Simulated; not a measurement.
NbIr: the effect of strain

The system is NbIr.

```
Nb Ir
1.0
     3.24203    0.00000    0.00000
     0.00000    3.20993    0.00000
     0.00000    0.00000    3.20993
Nb Ir
1 1
Cartesian
  1.6210 1.6050 1.6050
  0.0000 0.0000 0.0000
```

The cell was built by a generator and needn't be a form met in nature.

The cell isn't the ideal one: strained by +1 %.

Alike in all runs:

| Property | Result |
| --- | --- |
| Program | unnamed code |
| Task | relaxation of the atoms |
| Functional | PBE |
| Potentials or basis | built-in PAW |
| Cutoff | 420 eV (not typed: the program's choice for these potentials) |
| k mesh | 8 × 8 × 8 |
| Occupations | fermi-dirac, width 0.05 eV |
| Spin | no spin polarisation |

Each run relaxes the cell or the atoms first.

Task: One run gave: pressure -2.2 GPa. Which strain did it use?
A. 0.01
B. 0.02
C. 0.04

Result: A.

| strain | pressure (GPa) |
| --- | --- |
| 0.01 | -2.2 |
| 0.02 | -4.5 |
| 0.04 | -8.7 |

Caveats: the relaxation stopped at its first step, so nothing moved; the thresholds are loose for stress.

Timing: 3 timed runs behind this (PBE relaxation; inputs of 2 atoms) needed 0.82 to 0.91 s of wall time each, on 2 threads of Intel Xeon 6975P-C (Granite Rapids). The hosts were shared, and the program was a development build.
